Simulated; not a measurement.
**An added Te started as a split pair with a Te atom in rocksalt SnTe, 65 atoms, charge 0**

All numbers come from an electronic-structure code (PAW, plane waves, no spin–orbit coupling) at the single k point (¼, ¼, ¼) without its symmetry partners. The atoms were relaxed with PBEsol in a fixed cell; other functionals are single points on those atoms unless said otherwise. The valence top and gap of the host come from the perfect supercell at Γ, which can miss a band edge that doesn't fold there, PBEsol gap 0.17 eV, r²SCAN gap 0.02 eV.

Cell: a = 12.569 Å, b = 12.569 Å, c = 12.569 Å, α = 90.00°, β = 90.00°, γ = 90.00°.

Nearest atoms after relaxation, from the placed atom (for vacancies from the middle of the vacant sites): Te at 2.67 Å, Sn at 2.91 Å, Sn at 2.91 Å, Sn at 2.91 Å.

Chemical potentials μ are those of reference phases of the elements at zero temperature by the same functional (the usual solids, diamond for C, grey Sn, and the molecules H2, N2, O2, F2, Cl2, Br2 and S8).

| functional | E(defect) − E(host) − Σ nμ + q·E_VBM (eV) | monopole (eV) | alignment (eV) | formation energy at E_F = VBM (eV) | moment (μB) | wall time, shared host |
| --- | --- | --- | --- | --- | --- | --- |
| PBEsol | 2.71 | 0.00 | 0.00 | 2.71 | 0 (no spin) | 37 s on NVIDIA H100 (relaxation) |
| r²SCAN | 3.29 | 0.00 | 0.00 | 3.29 | 0 (no spin) | 19 s on NVIDIA H100 |

All elements are taken at their own reference at once; growth conditions shift these energies, within the limits that competing phases set.

One k point and a cell of this size can leave errors of several tenths of an eV in such numbers.
